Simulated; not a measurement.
**Zincblende alloy of GaAs and InAs (16 of 32 Ga sites exchanged), 64 atoms**

These are results of an electronic-structure code, DFT, PBEsol, PAW, plane waves, not measurements.

Command:

```sh
dft run in.yaml --threads 8 --pin off --max-ram 118750MiB --runs-dir r --events-out ev --progress --plain --backend cuda --devices 0, --max-vram 170GiB
```

The input less its lattice and atoms:

```yaml
crystal:
  symmetry: { detect: false }
kpoints:
  mp_grid: { grid: [1, 1, 1], shift: [0.25, 0.25, 0.25] }
hamiltonian:
  xc: pbesol
scf:
  occupations: { method: fermi_dirac, width: 0.01 }
relax:
  f_tol: 0.03
  max_steps: 80
  escape_saddle: false
  adjacent_minimum: "off"
  cell: { fix: [shape] }
output:
  forces: true
  eigenvalues: true
  populations: true
```

Start:

```
In Ga As
1.0
    11.74734    0.00000    0.00000
     0.00000   11.74734    0.00000
     0.00000    0.00000   11.74734
In Ga As
16 16 32
Direct
  0.00227 0.00295 0.00038
  0.00320 0.49904 0.99987
  0.50165 0.00112 0.50123
  0.49847 0.49661 0.49793
  0.24932 0.25036 0.49545
  0.24941 0.74913 0.50094
  0.74804 0.74956 0.00078
  0.25203 0.00169 0.24908
  0.75347 0.50421 0.24876
  0.75030 0.49753 0.74841
  0.99856 0.25181 0.24875
  0.00116 0.74736 0.25208
  0.00039 0.75125 0.75155
  0.50039 0.24940 0.25366
  0.49967 0.24804 0.75077
  0.49944 0.75029 0.24650
  0.99795 0.99877 0.50027
  0.99630 0.50300 0.50161
  0.50020 0.99978 0.00006
  0.50104 0.50165 0.00026
  0.25169 0.24819 0.00236
  0.25068 0.75145 0.99908
  0.75018 0.24849 0.00206
  0.75056 0.24754 0.49962
  0.74835 0.75119 0.50231
  0.25245 0.00173 0.74996
  0.25015 0.49799 0.25026
  0.24913 0.49975 0.74858
  0.74973 0.99993 0.24853
  0.74800 0.00415 0.75059
  0.99591 0.25259 0.74942
  0.49869 0.74924 0.74919
  0.12614 0.12722 0.12503
  0.12519 0.12617 0.62384
  0.12737 0.62688 0.12303
  0.12686 0.62635 0.62458
  0.62516 0.12656 0.12481
  0.62130 0.12886 0.62419
  0.62408 0.62438 0.12520
  0.62738 0.62565 0.62265
  0.37566 0.37479 0.12595
  0.37571 0.37451 0.62217
  0.37243 0.87657 0.12416
  0.37560 0.87377 0.62381
  0.87328 0.37685 0.12517
  0.87547 0.37239 0.62293
  0.87355 0.87535 0.12347
  0.87373 0.87266 0.62635
  0.37122 0.12339 0.37687
  0.37431 0.12601 0.87655
  0.37477 0.62611 0.37277
  0.37481 0.62517 0.87533
  0.87501 0.12429 0.37488
  0.87599 0.12189 0.87519
  0.87517 0.62455 0.37387
  0.87639 0.62647 0.87479
  0.12225 0.37389 0.37419
  0.12618 0.37138 0.87831
  0.12361 0.87282 0.37435
  0.12929 0.87816 0.87427
  0.62454 0.37687 0.37290
  0.62501 0.37531 0.87491
  0.62387 0.87408 0.37836
  0.62238 0.87432 0.87560
```

Steps:

| step | energy less the first (eV) | largest force component (eV/Å) | pressure (GPa) |
| --- | --- | --- | --- |
| start | 0.000 | 1.835 | 0.88 |
| 1 | -2.959 | 0.284 | -0.90 |
| 2 | -3.113 | 0.039 | 0.08 |
| 3 | -3.117 | 0.017 | -0.01 |
| 4 | -3.116 | 0.017 | -0.01 |

A structure on the way, about -2.96 eV from the start:

```xyz
64
Lattice="11.8012 0.0000 0.0000 0.0000 11.8012 0.0000 0.0000 0.0000 11.8012" Properties=species:S:1:pos:R:3 pbc="T T T"
In    0.0024    0.0450   11.7436
In    0.0915    5.8579   11.7621
In    5.9745   11.7671    5.9516
In    5.8997    5.9094    5.9272
In    2.8645    2.9721    5.9357
In    2.9255    8.8337    5.9476
In    8.7897    8.9078   11.7581
In    2.9515   11.7947    2.9041
In    8.8652    5.8979    2.9710
In    8.8452    5.8755    8.8281
In   11.7671    2.9679    2.9768
In    0.0102    8.8444    2.9877
In    0.0133    8.9001    8.8257
In    5.9261    2.9449    2.8996
In    5.8997    2.9353    8.9243
In    5.8879    8.8617    2.9050
Ga   11.7447    0.0226    5.9576
Ga   11.7890    5.8845    5.9394
Ga    5.9085    0.0043   11.7471
Ga    5.8358    5.8951   11.7671
Ga    2.9815    2.9717   11.7609
Ga    3.0111    8.8345   11.7383
Ga    8.8229    2.8952   11.7774
Ga    8.9177    2.9097    5.9139
Ga    8.8515    8.9040    5.9415
Ga    2.9567    0.0176    8.8796
Ga    2.9454    5.8945    2.8977
Ga    2.9467    5.8925    8.9003
Ga    8.8514    0.0186    2.9573
Ga    8.8414    0.0264    8.8466
Ga   11.8011    2.9349    8.8213
Ga    5.8771    8.8597    8.8863
As    1.5391    1.5888    1.3887
As    1.3845    1.3768    7.4776
As    1.6400    7.4026    1.4473
As    1.4616    7.2030    7.4118
As    7.4432    1.3687    1.3844
As    7.5292    1.5065    7.4004
As    7.2943    7.2863    1.3766
As    7.3667    7.5440    7.3866
As    4.3483    4.4930    1.3838
As    4.3417    4.4880    7.4841
As    4.4379   10.3384    1.2846
As    4.4194   10.3285    7.5455
As   10.2451    4.3490    1.3639
As   10.4050    4.3357    7.3119
As   10.2656   10.4050    1.5419
As   10.2316   10.4284    7.3222
As    4.4325    1.4691    4.4516
As    4.3503    1.3986   10.4067
As    4.3386    7.3024    4.3420
As    4.4346    7.3649   10.3017
As   10.2550    1.3824    4.4972
As   10.2391    1.5663   10.2204
As   10.3112    7.3802    4.6106
As   10.3376    7.3711   10.3234
As    1.4513    4.6112    4.4124
As    1.5639    4.3072   10.2096
As    1.3890   10.4371    4.5276
As    1.6376   10.3272   10.3245
As    7.4753    4.3276    4.5220
As    7.3725    4.4309   10.4909
As    7.5342   10.3159    4.3955
As    7.2786   10.4327   10.2077
```

End:

```xyz
64
Lattice="11.7436 0.0000 0.0000 0.0000 11.7436 0.0000 0.0000 0.0000 11.7436" Properties=species:S:1:pos:R:3 pbc="T T T"
In   11.7426    0.0571   11.7044
In    0.0732    5.8200   11.7275
In    5.9424   11.7314    5.9231
In    5.8885    5.9120    5.8957
In    2.8565    2.9628    5.9187
In    2.9131    8.7839    5.9244
In    8.7286    8.8680   11.7251
In    2.9446    0.0054    2.8874
In    8.8203    5.8499    2.9637
In    8.8152    5.8568    8.7827
In   11.7187    2.9465    2.9645
In    0.0146    8.8123    3.0051
In    0.0266    8.8376    8.7705
In    5.8997    2.9496    2.8633
In    5.8743    2.9275    8.8768
In    5.8756    8.8108    2.8924
Ga   11.6663    0.0221    5.9231
Ga    0.0024    5.8425    5.8922
Ga    5.8611    0.0000   11.6802
Ga    5.7929    5.8608   11.7109
Ga    2.9557    2.9523   11.6787
Ga    3.0170    8.7778   11.6868
Ga    8.7598    2.8793   11.7073
Ga    8.8848    2.8854    5.8941
Ga    8.8255    8.8620    5.9064
Ga    2.9227   11.7281    8.8625
Ga    2.9277    5.8858    2.8598
Ga    2.9284    5.8518    8.8429
Ga    8.8091    0.0114    2.9415
Ga    8.8005    0.0353    8.7781
Ga   11.7340    2.8971    8.7747
Ga    5.8449    8.8433    8.8456
As    1.5388    1.5939    1.3905
As    1.3812    1.3598    7.4266
As    1.6013    7.3872    1.4445
As    1.4524    7.1657    7.3671
As    7.3872    1.3594    1.3752
As    7.4802    1.5210    7.3671
As    7.2519    7.2283    1.3782
As    7.3348    7.5291    7.3654
As    4.3172    4.4554    1.3678
As    4.3574    4.4732    7.4352
As    4.4256   10.2744    1.3002
As    4.3957   10.2905    7.4874
As   10.1896    4.3019    1.3668
As   10.3618    4.3141    7.2659
As   10.2270   10.3469    1.5336
As   10.2039   10.3535    7.3113
As    4.4161    1.4826    4.4249
As    4.3338    1.4043   10.3352
As    4.3247    7.2784    4.3095
As    4.4129    7.3197   10.2354
As   10.2196    1.3966    4.4578
As   10.1899    1.5401   10.1775
As   10.2721    7.3357    4.5899
As   10.2937    7.3650   10.2938
As    1.4565    4.5694    4.3676
As    1.5311    4.2942   10.1675
As    1.4052   10.3954    4.5223
As    1.5946   10.2522   10.2981
As    7.4209    4.3001    4.5168
As    7.3262    4.4199   10.4217
As    7.4723   10.2585    4.3820
As    7.2624   10.3848   10.1663
```

The calculation finished and met its thresholds.

Time: 5.6 s of wall time on one NVIDIA GB200 with 8 processor threads, on a host shared with other runs; peak host memory 2.1 GiB.

(1) How much energy did the relaxation gain, and which atom moved most?

Results:

(1) 3.12 eV in 4 steps, from a start with small random displacements; atom 61 (As) moved 0.21 Å, the median atom 0.10 Å (drift of the whole cell removed).
